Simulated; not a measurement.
A free-standing sheet of 5 atoms a cell, a = 2.953 Å, b = 2.953 Å, 6.41 Å between its outer atoms.

Theory: DFT PBE+D3(BJ), scalar-relativistic, plane waves, PAW. Plane waves to 420 eV, a k mesh through Γ of 15×15×1 on the computed 5-atom cell and Gaussian smearing (0.10 eV); no spin polarisation. The sheet is isolated along c (Coulomb cut-off).

Path Γ–M–K–Γ, 16 steps a segment; levels in eV from the Fermi level, bands counted among those of the PAW valence electrons:

```csv
k (1/Å),point,band 24,band 25,band 26,band 27,band 28,band 29
0.000,Γ,-0.60,-0.25,-0.25,0.49,0.49,3.15
0.077,,-0.58,-0.25,-0.22,0.50,0.51,3.09
0.153,,-0.54,-0.26,-0.15,0.53,0.56,2.96
0.230,,-0.52,-0.29,-0.04,0.57,0.71,2.80
0.307,,-0.52,-0.35,0.08,0.63,0.95,2.65
0.384,,-0.54,-0.41,0.21,0.71,1.23,2.52
0.461,,-0.59,-0.41,0.34,0.79,1.51,2.44
0.537,,-0.35,-0.35,0.47,0.88,1.74,2.45
0.614,,-0.24,-0.08,0.62,0.95,1.90,2.56
0.691,,-0.09,0.23,0.80,1.02,2.00,2.74
0.768,,0.11,0.55,0.96,1.11,2.10,2.92
0.845,,0.35,0.87,1.05,1.29,2.22,3.05
0.921,,0.66,1.06,1.19,1.53,2.35,3.11
0.998,,1.03,1.08,1.45,1.76,2.49,3.10
1.075,,1.09,1.40,1.66,1.96,2.58,3.04
1.152,,1.10,1.71,1.80,2.10,2.56,3.01
1.228,M,1.10,1.85,1.86,2.14,2.49,3.02
1.273,,1.10,1.83,1.86,2.11,2.50,3.06
1.317,,1.08,1.76,1.85,2.05,2.51,3.15
1.361,,1.06,1.66,1.80,1.99,2.52,3.27
1.406,,1.01,1.55,1.71,1.98,2.52,3.36
1.450,,0.93,1.45,1.61,1.98,2.50,3.30
1.494,,0.82,1.37,1.52,2.00,2.47,3.25
1.539,,0.73,1.32,1.45,2.03,2.42,3.21
1.583,,0.63,1.27,1.38,2.08,2.36,3.17
1.627,,0.52,1.24,1.31,2.15,2.29,3.14
1.672,,0.40,1.20,1.24,2.23,2.24,3.11
1.716,,0.28,1.15,1.17,2.17,2.34,3.07
1.760,,0.15,1.09,1.11,2.12,2.45,3.03
1.805,,0.03,1.02,1.06,2.08,2.56,2.99
1.849,,-0.09,0.97,1.01,2.05,2.65,2.94
1.893,,-0.21,0.93,0.96,2.04,2.74,2.88
1.938,K,-0.31,0.93,0.93,2.03,2.82,2.82
2.026,,-0.15,1.00,1.02,2.04,2.67,2.94
2.115,,-0.18,1.18,1.28,2.07,2.49,3.05
2.204,,-0.36,1.32,1.63,2.10,2.30,3.16
2.292,,-0.36,1.40,1.77,2.10,2.23,3.17
2.381,,-0.34,1.42,1.63,1.95,2.41,2.93
2.469,,-0.30,1.38,1.40,1.71,2.51,2.59
2.558,,-0.28,1.15,1.23,1.37,2.30,2.54
2.647,,-0.26,0.85,0.98,1.03,2.11,2.52
2.735,,-0.27,0.45,0.68,0.82,1.97,2.51
2.824,,-0.29,0.09,0.40,0.67,1.78,2.51
2.913,,-0.34,-0.13,0.20,0.58,1.51,2.55
3.001,,-0.40,-0.22,0.06,0.54,1.18,2.63
3.090,,-0.47,-0.25,-0.04,0.53,0.85,2.76
3.179,,-0.52,-0.26,-0.13,0.52,0.62,2.92
3.267,,-0.57,-0.25,-0.21,0.50,0.51,3.07
3.356,Γ,-0.60,-0.25,-0.25,0.49,0.49,3.15
```

The band gap on the sampled k points is none (metal) and the work function is 4.25 eV.

(1) It is made of Cl and Mo and N. What are its formula and structure?

Spin polarisation was left out, and a magnetic state may lie lower.

## Answers

(1) Mo₂NCl₂.

```
CELL_PARAMETERS angstrom
2.95325 0.00000 0.00000
-1.47663 2.55759 0.00000
0.00000 0.00000 35.51170
ATOMIC_POSITIONS crystal
Mo 0.33333 0.66667 0.51755
Mo 0.66667 0.33333 0.43988
N 0.00000 0.00000 0.47872
Cl 0.66667 0.33333 0.56898
Cl 0.33333 0.66667 0.38845
```

Other structures weren't ruled out.

Timing: the PBE+D3(BJ) single point behind this (5 atoms in its input) needed 42 s of wall time on 2 threads (processor not recorded). The command was `dft run input.yaml --threads 2 --pin off --max-ram 6144MiB --backend cpu --events-out ev --progress --plain --runs-dir out`. The program was a development build.
